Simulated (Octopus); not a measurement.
Crystal: GaN.

```
Ga N
1.0
     2.98064    0.00000    0.00000
    -1.49032    2.58131    0.00000
     0.00000    0.00000    2.68337
Ga N
1 1
Direct
  0.66667 0.33333 0.50000
  0.00000 0.00000 0.00000
```

The cell was built by a generator and needn't be a form met in nature.

| Property | Result |
| --- | --- |
| Program | Octopus 16.4 |
| Task | single point |
| Functional | PBE |
| Potentials or basis | pseudodojo_pbe (PseudoDojo 0.5, PBE) |
| Grid spacing | 0.124 × 0.124 × 0.122 Å |
| k mesh | 10 × 10 × 10 |
| Occupations | fermi-dirac, width 0.05 eV |
| Spin | no spin polarisation |

On this cell: largest force under 0.003 eV/Å; band gap on the k mesh none (metal or under the smearing width).

The same run follows on a disturbed copy (atoms moved at random, drawn with an rms of 0.05 Å):

```
CELL_PARAMETERS angstrom
2.98064 0.00000 0.00000
-1.49032 2.58131 0.00000
0.00000 0.00000 2.68337
ATOMIC_POSITIONS crystal
Ga 0.65295 0.32412 0.47618
N 0.97909 0.98766 0.00568
```

Question: What does the disturbed cell give?

Answer: The energy (extrapolated to zero smearing) moves by -2.0 meV/atom; largest force 0.107 eV/Å; band gap on the k mesh none (metal or under the smearing width).

Forces on the atoms (eV/Å):
```
Ga  -0.060 -0.028 -0.084
N    0.060  0.028  0.084
```

The energy falls, though the first cell shows no forces: that form is unstable against this distortion, unless noise or another electronic state is at work.

Run times: of two timed runs behind this (PBE single point; inputs of 2 atoms), the shorter took 8.4 min of wall time and the longer 22 min, on one thread of Arm Neoverse V2. Launch command: `OMP_NUM_THREADS=1 octopus > out.log`. The hosts were shared, so the times are rough.
